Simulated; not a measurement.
Level of theory: DFT PBE, scalar-relativistic, plane waves, PAW. All cells share a 420 eV cutoff and Γ-centred k meshes spaced about 0.3 Å⁻¹ or finer (0.25 for metals, 2π included). No spin polarisation.

All energies are static (0 K, no zero-point motion).

Two relaxed structures of Sn4AsSe:

A.

```cif
data_structure
_symmetry_space_group_name_H-M 'Cmmm'
_symmetry_Int_Tables_number 65
_cell_length_a 5.1977
_cell_length_b 11.0808
_cell_length_c 5.3048
_cell_angle_alpha 90.000
_cell_angle_beta 90.000
_cell_angle_gamma 90.000
_cell_volume 305.53
loop_
_atom_site_label
_atom_site_type_symbol
_atom_site_symmetry_multiplicity
_atom_site_Wyckoff_symbol
_atom_site_fract_x
_atom_site_fract_y
_atom_site_fract_z
_atom_site_occupancy
Sn1 Sn 4 i 0.50000 0.85450 0.00000 1
Sn2 Sn 4 j 0.00000 0.85207 0.50000 1
As1 As 2 a 0.00000 0.00000 0.00000 1
Se1 Se 2 c 0.50000 0.00000 0.50000 1
```

B.

```cif
data_structure
_symmetry_space_group_name_H-M 'P-3m1'
_symmetry_Int_Tables_number 164
_cell_length_a 4.0552
_cell_length_b 4.0552
_cell_length_c 11.5080
_cell_angle_alpha 90.000
_cell_angle_beta 90.000
_cell_angle_gamma 120.000
_cell_volume 163.89
loop_
_atom_site_label
_atom_site_type_symbol
_atom_site_symmetry_multiplicity
_atom_site_Wyckoff_symbol
_atom_site_fract_x
_atom_site_fract_y
_atom_site_fract_z
_atom_site_occupancy
Sn1 Sn 2 d 0.66667 0.33333 0.33915 1
Sn2 Sn 2 d 0.66667 0.33333 0.85334 1
As1 As 1 a 0.00000 0.00000 0.00000 1
Se1 Se 1 b 0.00000 0.00000 0.50000 1
```

Problem. Which form is favoured at zero pressure, and by what margin per atom?

Solution. B is lower, by 67 meV/atom. A has space group Cmmm (No. 65), 25.5 Å³/atom and no gap on its mesh; B has space group P-3m1 (No. 164), 27.3 Å³/atom and no gap. Counting As or Se atoms around Sn (for each partner element, those within 1.25 times its shortest distance or 1.15 times the sum of covalent radii, where it is the nearest in units of that sum or under 1.3; the shortest distance is added where it is long for a bond), A has Sn 4 from 3.1 Å and B has Sn 3. The lower one is the more open, so pressure narrows the difference. Both come from trial cells of a structure search, whose lowest cell (Pm, 28.1 Å³/atom) lies 43 meV/atom below the lower of the two.

In Cmmm, P-3m1 an odd number of electrons in the primitive cell allows no gap without spin; a larger cell or a magnetic state could open one. Cells relaxed within their symmetry can be saddle points. Some structure types and database cells were kept out of the candidates from the start, so a known form may be missing.

Run times: 3 of the runs behind this (PBE cell relaxation; inputs of 6 atoms) took 2.1 to 4.4 min of wall time each, on 1 to 4 threads of Arm Neoverse V2. Launch command of the longest: `dft run input.yaml --threads 1 --pin off --max-ram 2560MiB --backend cpu --events-out ev --progress --plain --runs-dir out`. The hosts were shared, so the times are rough. The program was a development build.
